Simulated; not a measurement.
# A strain series on Na2Se (antifluorite): uniaxial along z, other directions held

Na2Se (antifluorite), relaxed with r2SCAN, then strained (uniaxial along z, other directions held; changes of length per length, axes as in the cell below) with the atoms relaxed again within the symmetry that is left. The symmetry is Fm-3m (No. 225, cubic); a = 6.782 Å in the conventional setting, 26.00 Å³ an atom. Se has 8 Na at 2.94 Å; Na has 4 Se at 2.94 Å. The values are computed, spin-unpolarised, and not measurements.

```
CELL_PARAMETERS angstrom
0.00000 3.39101 3.39101
3.39101 0.00000 3.39101
3.39101 3.39101 0.00000
ATOMIC_POSITIONS crystal
Se 0.00000 0.00000 0.00000
Na 0.25000 0.25000 0.25000
Na 0.75000 0.75000 0.75000
```

Gaps are the least over each mesh (PBE 6×6×6, r2SCAN 6×6×6, HSE06 4×4×4 when unstrained) and the special points, which keep their unstrained names; stress is the change from the unstrained cell, compression positive.

| strain (%) | gap, PBE (eV) | gap, r2SCAN (eV) | gap, HSE06 (eV) | edges, HSE06 | stress along the strain, r2SCAN (GPa) | energy rise, r2SCAN (meV/atom) |
| --- | --- | --- | --- | --- | --- | --- |
| -2.1 | 2.126 | 2.702 | 3.043 | Γ | +1.04 | 1.8 |
| -1.14 | 2.111 | 2.685 | 3.025 | Γ | +0.56 | 0.5 |
| 0.0 | 2.094 | 2.666 | 3.004 | Γ | 0.00 | 0.0 |
| +1.12 | 2.055 | 2.625 | 2.961 | Γ | -0.53 | 0.5 |
| +1.5 | 2.042 | 2.611 | 2.947 | Γ | -0.71 | 0.8 |
| +2.05 | 2.023 | 2.591 | 2.925 | Γ | -0.96 | 1.6 |

Between zero and the nearest strains the slope of the HSE06 gap against strain is -0.019 eV per percent for negative and -0.038 for positive strain.

Spin-orbit coupling is left out.

The meshes of the hybrids are coarse, so their gaps aren't converged to the digits shown.

Wall times with 3 atoms in the input: PBE single point (6 runs), 1.1 to 6.9 s each; r2SCAN single point (6 runs), 2.6 to 12 s each; HSE06 single point (6 runs), 20 s to 3.4 min each. They ran on 2 to 4 threads (processor not recorded). The times give a sense of scale, and aren't a controlled comparison. The program was a development build.
